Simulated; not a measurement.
Level of theory: DFT PBE, scalar-relativistic, plane waves, PAW. Cutoff 420 eV, Γ-centred meshes of about 0.25 Å⁻¹ or finer for metals and 0.3 Å⁻¹ for insulators (2π included), Gaussian smearing. No spin polarisation.

All energies are static (0 K, no zero-point motion).

Two forms of Be2S were relaxed alike.

A.

```
Be S
1.0
     3.25550    0.00000    0.00000
    -1.62775    2.81934    0.00000
     0.00000    0.00000    4.44923
Be S
2 1
Direct
  0.33333 0.66667 0.73438
  0.33333 0.66667 0.26562
  0.00000 0.00000 0.00000
```

B.

```
Be S
1.0
    -2.05778    2.05778    4.46145
     2.05778   -2.05778    4.46145
     2.05778    2.05778   -4.46145
Be S
4 2
Direct
  0.37500 0.96371 0.08871
  0.03629 0.12500 0.41129
  0.87500 0.28629 0.91129
  0.71371 0.62500 0.58871
  0.50000 0.50000 0.00000
  0.25000 0.75000 0.50000
```

**Question.** Which form is favoured at zero pressure, and by what margin per atom?

**Answer.** B is lower, by 74 meV/atom. A has space group P-6m2 (No. 187), 13.6 Å³/atom and no gap on its mesh; B has space group I-42d (No. 122), 12.6 Å³/atom and a gap of 0.28 eV. Counting S atoms around Be (those within 1.25 times the shortest such distance or 1.15 times the sum of covalent radii), A has Be 3 and B has Be 2. The denser one is the lower, and pressure would at first widen the difference. In A, Be has 1 Be at 2.09 Å, 3 S at 2.22 Å and 1 Be at 2.36 Å; S has 6 Be at 2.22 Å. In B, around Be lie 2 S at 2.06 Å; S has 4 Be at 2.06 Å. Both come from trial cells of a structure search, whose lowest cell (Pnma, 15.1 Å³/atom) lies 273 meV/atom below the lower of the two.

Kohn–Sham gaps at this level usually fall short of measured ones. Small gaps are read on the mesh alone, and bands can cross between its points. Cells relaxed within their symmetry can be saddle points. Some candidate types were left out of the draw beforehand, so a known form may be missing.

B's advantage over A probably lies in its Be–S bonding. Its contacts of 2.06 Å are close to the bond length in zinc-blende BeS, whereas A's 2.22 Å contacts are stretched, so A's larger number of S neighbours need not mean stronger bonding. With divalent Be and sulfide, Be2S has two electrons per formula unit left over, which must occupy states largely of Be character. In A, the 2.09 Å contact suggests a Be–Be σ bond, but the missing gap shows that this pairing does not separate filled from empty bands. The small gap in B suggests that the surplus electrons fill bonding states spread over the Be sublattice.

The preference for B is only a ranking of two high-lying forms, since the Pnma cell is far lower in energy. That cell is also the least dense of the three, so compression would initially reduce its lead over both. Whether any of them resists separation into BeS and Be metal, the expected products at this composition, remains untested.

Time and hardware: 3 of the runs behind this (PBE cell relaxation; inputs of 3 to 12 atoms) took 17 s to 4 min of wall time each, on one thread of Intel Xeon at 2.7 GHz. Launch command: `dft run input.yaml --threads 1 --pin off --max-ram 2560MiB --backend cpu --events-out ev --progress --plain --runs-dir out`. The hosts were shared, so the times are rough. The program was a development build.
